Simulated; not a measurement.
# Polymorphs and borrowed structures of LiBeH3

LiBeH3 was placed in 3 structures, borrowed from other compounds or built from prototypes, and relaxed with PBEsol and then r2SCAN+rVV10, symmetry kept. Energies are static, from a final single point; gaps are the least over its mesh and special points. Simulated, non-magnetic, generated structures, which need not be known phases.

```tsv
start	ends in	volume (Å³/atom)	energy, r2SCAN+rVV10 (meV/atom)	gap, r2SCAN+rVV10 (eV)	shaken (PBEsol)
KZnF3 type (No. 221)	Pm-3m	6.29	5	1.66	returns (10 atoms)
NaFeF3 type (No. 63)	Cmcm	6.10	0	2.20	not tested
BiSbTe3 type (No. 160)	R3m	7.29	208	2.32	falls 202 meV
```
Energies count from the lowest cell; the last column tells what a randomly displaced small cell does when relaxed without symmetry, which tests only the distortions that fit it.

The two lowest cells, from NaFeF3 type (No. 63) and KZnF3 type (No. 221), differ by 5 meV an atom, too little for a functional to decide. With PBEsol some shaken cells land within 15 meV an atom of the lowest symmetric one. Other structures, not tried here, could lie lower.

The cells shaken are PBEsol's, whose volumes can differ from those tabled by ten per cent. The falls are PBEsol's, in meV an atom on the shaken cell's own mesh; a cell that falls isn't a minimum, and its place in the table may change once it distorts.

The cells in order of energy (the first three):
- NaFeF3 type (No. 63): Cmcm, 6.10 Å³ an atom. Around Li lie 8 H at 1.87–2.06 Å; around Be lie 6 H at 1.61–1.63 Å; around H lie 2 Be at 1.61 Å and 2 Li at 1.87 Å; around H lie 2 Be at 1.63 Å and 3 Li at 2.06 Å.
- KZnF3 type (No. 221): Pm-3m, 6.29 Å³ an atom. Li has 12 H at 2.23 Å; Be has 6 H at 1.58 Å; H has 2 Be at 1.58 Å and 4 Li at 2.23 Å.
- BiSbTe3 type (No. 160): R3m, 7.29 Å³ an atom. Be has 6 H at 1.65–1.73 Å; Li has 3 H at 1.58 Å; H has 3 Be at 1.73 Å; H has 3 Li at 1.58 Å; H has 3 Be at 1.65 Å.

The lowest symmetric cell:
```yaml
crystal:
  lattice:
    - [1.21853, -4.11458, 0.00000]
    - [1.21853, 4.11458, 0.00000]
    - [0.00000, 0.00000, 6.08602]
  atoms:
    - { symbol: Li, position: [0.26493, 0.73507, 0.75000] }
    - { symbol: Li, position: [0.73507, 0.26493, 0.25000] }
    - { symbol: Be, position: [0.00000, 0.00000, 0.00000] }
    - { symbol: Be, position: [0.00000, 0.00000, 0.50000] }
    - { symbol: H, position: [0.93706, 0.06294, 0.75000] }
    - { symbol: H, position: [0.06294, 0.93706, 0.25000] }
    - { symbol: H, position: [0.37548, 0.62452, 0.05391] }
    - { symbol: H, position: [0.62452, 0.37548, 0.94609] }
    - { symbol: H, position: [0.37548, 0.62452, 0.44609] }
    - { symbol: H, position: [0.62452, 0.37548, 0.55391] }
```

Wall times with 5 to 10 atoms in the input: r2SCAN+rVV10 single point (3 runs), 3.3 to 15 s each; r2SCAN+rVV10 relaxation (3 runs), 4.4 to 48 s each; PBEsol relaxation (5 runs), 3.3 s to 4 min each. They ran on 2 to 4 threads of various Arm Neoverse and Intel Xeon processors. Launch command of the longest: `dft run input.yaml --threads 2 --pin off --max-ram 2211MiB --backend cpu --events-out ev --progress --plain --runs-dir out`. The times give a sense of scale, and aren't a controlled comparison. The hosts were shared, so the times are rough. The program was a development build.
